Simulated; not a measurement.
Method: DFT PBE, scalar-relativistic, plane waves, PAW. All cells share a 420 eV cutoff and Γ-centred k meshes spaced at most about 0.3 Å⁻¹ (about 0.25 or finer for metals, 2π included). No spin polarisation.

All energies are static (0 K, no zero-point motion).

Question: Order these relaxed structures of GeSb₃O₂ by energy, lowest first, with the energy over the lowest of them.
A.

```
CELL_PARAMETERS angstrom
6.49892 0.00000 0.00000
-3.24946 5.62823 0.00000
0.00000 0.00000 3.37864
ATOMIC_POSITIONS crystal
Ge 0.00000 0.00000 0.50000
Sb 0.00000 0.50000 0.00000
Sb 0.50000 0.00000 0.00000
Sb 0.50000 0.50000 0.00000
O 0.33333 0.66667 0.57598
O 0.66667 0.33333 0.42402
```

B.

```
CELL_PARAMETERS angstrom
3.23537 0.00000 0.00000
0.00000 3.23537 0.00000
0.00000 0.00000 11.74282
ATOMIC_POSITIONS crystal
Ge 0.50000 0.50000 0.09236
Sb 0.00000 0.00000 0.57564
Sb 0.00000 0.00000 0.31318
Sb 0.50000 0.50000 0.85177
O 0.00000 0.00000 0.12134
O 0.50000 0.50000 0.54570
```

C.

```
CELL_PARAMETERS angstrom
5.88258 0.00000 0.00000
-2.94129 5.09446 0.00000
0.00000 0.00000 7.79587
ATOMIC_POSITIONS crystal
Ge 0.00000 0.00000 0.00000
Sb 0.50000 0.00000 0.50000
Sb 0.00000 0.50000 0.50000
Sb 0.50000 0.50000 0.50000
O 0.00000 0.00000 0.21231
O 0.00000 0.00000 0.78769
```

Answer: B (0 meV/atom), A (324 meV/atom), C (436 meV/atom). Forms: B P4mm; A P-3m1; C P6/mmm. C holds Sb–Sb nets (shortest 2.94 Å) (bonds between like non-metal atoms; other contacts aren't counted). All come from invented guesses.

Weakly bound directions are ill-defined at this level, which has no dispersion term (P4mm, P6/mmm), and this can change margins and order among such cells. Spin–orbit coupling, which can matter for Sb, is left out. In P4mm, P-3m1, P6/mmm an odd number of electrons in the primitive cell allows no gap without spin; a larger cell or a magnetic state could open one. Cells relaxed within their symmetry can be saddle points. Some structure types and database cells were kept out of the candidates from the start, so a known form may be missing.
